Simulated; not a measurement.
This Pr4Sb structure is the end of a relaxation. The cell was found from a structure generator's guess, not taken from experiment.

These are results of DFT PBE, scalar-relativistic, plane waves, PAW, and for the lanthanide a 4f-in-core norm-conserving potential, not measurements. Cutoff 660 eV, Γ-centred mesh, Gaussian smearing, no spin polarisation.

```cif
data_structure
_symmetry_space_group_name_H-M 'P 1'
_symmetry_Int_Tables_number 1
_cell_length_a 6.3421
_cell_length_b 6.3421
_cell_length_c 6.3421
_cell_angle_alpha 109.471
_cell_angle_beta 109.471
_cell_angle_gamma 109.471
_cell_volume 196.37
loop_
_atom_site_label
_atom_site_type_symbol
_atom_site_fract_x
_atom_site_fract_y
_atom_site_fract_z
_atom_site_occupancy
Pr1 Pr 0.50000 0.50000 0.50000 1
Pr2 Pr 0.00000 0.00000 0.50000 1
Pr3 Pr 0.00000 0.50000 0.00000 1
Pr4 Pr 0.50000 0.00000 0.00000 1
Sb1 Sb 0.00000 0.00000 0.00000 1
```

Formation energies are uncorrected and refer to the elements' standard structures at the same level.

Task: Find its symmetry and describe it.

Result: Im-3m (No. 229). Conventional cell: a = 7.323 Å. Pr has 2 Sb at 3.17 Å and 6 Pr at 3.66 Å; Sb is surrounded by 8 Pr at 3.17 Å.

Task: How far does it lie from the elements in energy?

Result: −0.01 eV/atom. The formation energy is too near zero to say whether this cell lies below the elements.

Task: Is it a metal?

Result: Yes, bands cross the Fermi level on the 6×6×6 mesh.

The last run used a 6×6×6 mesh for its 5-atom cell and Gaussian smearing of 0.10 eV. The k mesh leaves some 4 meV/atom of noise in the energy of each metallic cell. These runs have no spin–orbit coupling, which can matter for Sb. A structure relaxed within its symmetry needn't be a true minimum. Another cell of the same search, in C2/m, lies 0.31 eV/atom lower, so this cell isn't the stable form at this level.

The lanthanide is trivalent by construction, without f bands, f moments or other valences. The reference runs of the other elements, and any phases without the lanthanide, used 420 eV, which shifts energies against them by under 10 meV/atom. The lanthanide's reference is the lowest of its hcp, dhcp and fcc cells.

Run times: 3 of the runs behind this (PBE cell relaxation; inputs of 5 atoms) needed 13 to 86 s of wall time each, on 1 to 4 threads of Arm Neoverse V2. Launch command of the longest: `dft run input.yaml --threads 4 --pin off --max-ram 11264MiB --backend cpu --events-out ev --progress --plain --runs-dir out`. The hosts were shared, so the times are rough. The program was a development build.
